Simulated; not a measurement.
Put Zn2SnO in I4/mmm (No. 139): Zn on 4c; Sn on 2a; O on 2b.

Computed with DFT PBE, scalar-relativistic, plane waves, PAW. Cutoff 420 eV, Γ-centred mesh, Gaussian smearing, no spin polarisation.

The zero of energy is the elements' standard structures at the same level (O₂ as a molecule); no fitted shifts are applied. The references include grey tin.

Q: Predict the relaxed structure.

A:

Space group I4/mmm (No. 139). a = 5.393 Å, b = 5.393 Å, c = 4.781 Å, α = 90.00°, β = 90.00°, γ = 90.00°
```csv
atom,site,symmetry,x,y,z
Zn,4c,mmm.,0.0000,0.5000,0.0000
Sn,2a,4/mmm,0.0000,0.0000,0.0000
O,2b,4/mmm,0.0000,0.0000,0.5000
```

Zn has 2 Zn at 2.39 Å, 2 O at 2.70 Å and 2 Sn at 2.70 Å; Sn is surrounded by 2 O at 2.39 Å and 4 Zn at 2.70 Å; around O lie 2 Sn at 2.39 Å and 4 Zn at 2.70 Å. Another local minimum with the same sites may exist.

Q: Where does its energy lie, and is it a metal?

A: The formation energy is −0.08 eV/atom and the gap on the 14×14×14 mesh of the 4-atom cell is 0 eV (a metal).

The last run used Gaussian smearing of 0.10 eV. A structure relaxed within its symmetry needn't be a true minimum. Another cell of Zn2SnO relaxed alike, in Cmmm, lies 296 meV/atom lower, so this cell isn't the stable form at this level.

Wall-clock times with 4 atoms in the input, where recorded: PBE single point, 14 s; PBE cell relaxation (3 runs), 2.8 to 4.8 min each. They ran on one thread of Intel Xeon at 2.5 GHz (Skylake/Cascade Lake). This isn't a like-for-like benchmark. The hosts were shared, so the times are rough. The program was a development build.
